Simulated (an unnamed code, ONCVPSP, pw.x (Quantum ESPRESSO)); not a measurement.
## hydrogen: does the ONCV potential hold in the solid?

* Element: H (Z = 1)
* Generator: ONCVPSP 4.0.1.1 (patched build)
* Type: optimised norm-conserving Vanderbilt (ONCV)
* Functional: LDA (Perdew-Wang 92)
* Relativity: scalar-relativistic
* Frozen core: none
* Valence charge: 1
* Reference configuration: 1s1
* Partial waves: 1s: rc 0.80 bohr, ncon 3, nbas 6, qcut 8.6 1/bohr, 2 projectors, debl 0.8 Ha; p scattering state at 0.2 Ha: rc 0.75 bohr, ncon 4, nbas 8, qcut 10.5 1/bohr, 2 projectors, debl 3.4 Ha
* Local potential: polynomial inside 0.60 bohr (lpopt 4, dvloc0 2 Ha)
* Core correction: none

Atomic tests: cutoffs needed: 21 Ha and 33 Ha (the cutoffs (Ha) at which the residual kinetic energy of the hardest occupied pseudo-wave falls to 1 and 0.1 mHa per electron); ghost test: no bound ghost flagged; no localised positive-energy state flagged.

Crystal test: bcc H in pw.x 7.5, no spin, 18³ k-points, Fermi–Dirac smearing 0.01 Ry, cutoffs 80/320 Ry. The reference is all-electron LAPW (unnamed code) with the same functional, mesh and smearing; V0 and B0 come from Birch–Murnaghan fits to the pressures at five volumes. Errors are pseudo minus all-electron; Δ is the rms difference of the E(V) curves that follow from these fits, minima aligned, over ±6 % about the mean V0. Mesh and smearing are coarse, so the numbers serve the comparison and aren't converged zero-temperature values; the lattice is a test structure that the element need not adopt.

| V (Å³/atom) | P all-electron (GPa) | P pseudo (GPa) |
| --- | --- | --- |
| 2.825 | 3.54 | 2.96 |
| 2.900 | 0.40 | -0.15 |
| 2.974 | -2.42 | -2.94 |
| 3.048 | -4.95 | -5.44 |
| 3.123 | -7.22 | -7.70 |

All-electron: a0 = 1.799 Å (V0 = 2.91 Å³/atom), B0 = 114.6 GPa.

Pseudopotential: mean pressure error (GPa): -0.52; a0 (Å): 1.796; a0 error (%): -0.16; B0 error (%): +0.6; Δ (meV/atom): 0.3.

At the middle volume, how do free energy and pressure move when the wave cutoff is lowered (ecutrho kept at four times it)?

```
cutoff (Ry)  shift of F (meV/atom)  shift of P (GPa)
         36                  +50.6             -4.96
         48                  +16.1             -2.36
         64                   +2.3             -0.59
```

The run at the middle volume (195 k-points, 3 iterations) took about 2.1 s on one core of a shared host (Intel(R) Xeon(R) 6975P-C, 32 threads, 248 GiB, load 10).
